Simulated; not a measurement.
## BeTe: a prediction, then the measurements

Method: DFT PBE, scalar-relativistic, plane waves, PAW.

Cutoff 420 eV; k points 8×8×8 on the computed 2-atom cell (Γ-centred); Gaussian smearing, width 0.02 eV; no spin polarisation.

Relaxed structure:

```cif
data_structure
_symmetry_space_group_name_H-M 'F-43m'
_symmetry_Int_Tables_number 216
_cell_length_a 5.6626
_cell_length_b 5.6626
_cell_length_c 5.6626
_cell_angle_alpha 90.000
_cell_angle_beta 90.000
_cell_angle_gamma 90.000
_cell_volume 181.57
loop_
_atom_site_label
_atom_site_type_symbol
_atom_site_symmetry_multiplicity
_atom_site_Wyckoff_symbol
_atom_site_fract_x
_atom_site_fract_y
_atom_site_fract_z
_atom_site_occupancy
Be1 Be 4 c 0.25000 0.25000 0.25000 1
Te1 Te 4 a 0.00000 0.00000 0.00000 1
```

```json
{
 "Space group": "F-43m (No. 216)",
 "Volume per atom": "153.2 bohr³",
 "Formation energy from the elements' standard states (uncorrected)": "-0.361 eV/atom",
 "Kohn–Sham band gap": "2.03 eV",
 "Orbital (Löwdin) character of the top 1 eV of the valence band": "Te 5p 89 %, unprojected 10 %",
 "Bader charge by site (e)": "Be (1 in the cell) 1.47, Te (1 in the cell) -1.47"
}
```

Spin-orbit coupling is left out, which matters for the bands of heavy elements.

**Against measurements.**

Against the measured lattice constant a of BeTe, 5.626 Å (300 K; a printed reference work (data compilation)), the calculated 5.663 Å is off by +0.7 %. The calculation is for 0 K without zero-point motion.

It comes from a database structure that was distorted and then relaxed. Kohn–Sham gaps at this level usually fall short of measured ones.

Wall-clock times with 2 atoms in the input, where recorded: PBE cell relaxation, 5.2 s; PBE single point, 23 s. They ran on one thread of Arm Neoverse V2. Launch command: `dft run input.yaml --threads 1 --pin off --max-ram 2560MiB --backend cpu --events-out ev --progress --plain --runs-dir out`. The times give a sense of scale, and aren't a controlled comparison. The hosts were shared with other jobs. The program was a development build.
